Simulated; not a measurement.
HgS, HgSe, HgTe: one prototype (rocksalt), with S, Se, Te on the same site. Each was relaxed with r2SCAN in a PAW code, and the gaps are read on those cells (d direct, i indirect). The cells were built from prototypes, so some may not be known phases; spin polarisation is off.

(1) Order them by the r2SCAN gap, smallest first (an overlap counts as negative).
A. HgSe
B. HgTe
C. HgS

(2) And by the lattice length a, shortest first.
A. HgS
B. HgSe
C. HgTe

## Answers

(1) B (-2.65 eV), A (-2.15 eV), C (-1.59 eV).

(2) A (5.515 Å), B (5.739 Å), C (6.087 Å).

No spin-orbit coupling is included; it can move band edges with weight on the heavy atoms by tenths of an eV.

Where bands overlap the cell is a metal at that level, and these k meshes limit energies, forces and stress.

Cost: 12 timed runs behind this (inputs of 2 atoms) needed 1.3 to 22 s of wall time each (median 5.1 s), on 2 threads of Arm Neoverse N1 or Arm Neoverse V1. The hosts were shared, and the program was a development build.
